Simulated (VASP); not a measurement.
Te2Os:

```
CELL_PARAMETERS angstrom
0.00000 3.35547 3.35547
3.35547 0.00000 3.35547
3.35547 3.35547 0.00000
ATOMIC_POSITIONS crystal
Os 0.00000 0.00000 0.00000
Te 0.25000 0.25000 0.25000
Te 0.75000 0.75000 0.75000
```

The cell comes from a database or a generator and needn't be the stable form of this composition.

Base run:

* Program: VASP 6.6.1
* Functional: r2SCAN
* Potentials or basis: VASP PAW PBE potentials, release 64 (Os, Te)
* Cutoff: 520 eV
* k mesh: 7 × 7 × 7
* Occupations: fermi-dirac, width 0.05 eV
* Spin: no spin polarisation

Its results: pressure -9.2 GPa.

Question: After a change of settings the same cell gave: pressure -8.8 GPa. Which change was it?
A. functional from r2SCAN to TPSS
B. functional from r2SCAN to PW91
C. functional from r2SCAN to RPBE
D. functional from r2SCAN to revPBE

Answer: A.

Caveats: the PAW data sets were made with another functional, which shifts forces and pressure a little.

Time and hardware: 12 timed runs behind this (inputs of 3 atoms) needed 2.3 to 8.5 min of wall time each (median 2.9 min), on one MPI rank of AMD EPYC 7R13 (Zen 3). The hosts were shared with other jobs, which can slow a run.
